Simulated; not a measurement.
An ordered 8-atom cell of Ga2SbP on the zincblende lattice (Pmn2_1), relaxed with r2SCAN. It is orthorhombic, Pmn2_1 (No. 31); a = 4.095 Å, b = 8.208 Å, c = 5.758 Å in the conventional setting, 24.20 Å³ an atom. Around P lie 4 Ga at 2.36–2.43 Å; around Ga lie 3 P at 2.38–2.43 Å and 1 Sb at 2.65 Å; around Sb lie 4 Ga at 2.60–2.65 Å; around Ga lie 1 P at 2.36 Å and 3 Sb at 2.60–2.64 Å.

```
P Ga Sb
1.0
     4.09539    0.00000    0.00000
     0.00000    8.20829    0.00000
     0.00000    0.00000    5.75807
P Ga Sb
2 4 2
Direct
  0.00000 0.38877 0.99861
  0.50000 0.61123 0.49861
  0.50000 0.39304 0.22599
  0.00000 0.60696 0.72599
  0.50000 0.85268 0.27622
  0.00000 0.14732 0.77622
  0.00000 0.86638 0.99919
  0.50000 0.13362 0.49919
```

The questions ask for values computed with a plane-wave code on this geometry. These are computed values for a spin-unpolarised cell that may be hypothetical; none is a measurement.

(1) What gap does PBE give, and where are the band edges?

(2) Estimate the gap with HSE06 on 4×2×4.

(3) What does PBE0 give for the gap (4×2×4 mesh)?

Answers

(1) The PBE gap is indirect, 0.23 eV (Y to Γ), below the direct gap of 0.27 eV at Γ.

(2) The HSE06 gap is indirect, 1.03 eV (Y to Γ), below the direct gap of 1.07 eV at Γ. A second conduction valley, at Z, lies only 10 meV higher, so their order isn't settled. The gap differs by +0.80 eV from PBE's.

(3) The PBE0 gap is indirect, 1.65 eV (Y to Γ), below the direct gap of 1.69 eV at Γ. A second conduction valley, at Z, lies only 25 meV higher, so their order isn't settled. The gap differs by +1.42 eV from PBE's.

Spin-orbit coupling is left out, which matters wherever the heavy atoms make up the band edges.

The meshes of the hybrids are coarse, so their gaps aren't converged to the digits shown.

Wall time of the runs with 8 atoms in the input: PBE band structure, 37 s on 2 threads; PBE relaxation, 88 s on 2 threads; PBE0 single point, 1.7 min on one NVIDIA H100 GPU, with 2 threads; HSE06 single point, 2.2 min on one NVIDIA H100 GPU, with 2 threads; r2SCAN relaxation, 2.3 min on 2 threads. They ran on 2 threads of AMD EPYC 7R13 (Zen 3), plus one NVIDIA H100 GPU for 2 of the runs. The times give a sense of scale, and aren't a controlled comparison. The hosts were shared, and the program was a development build.
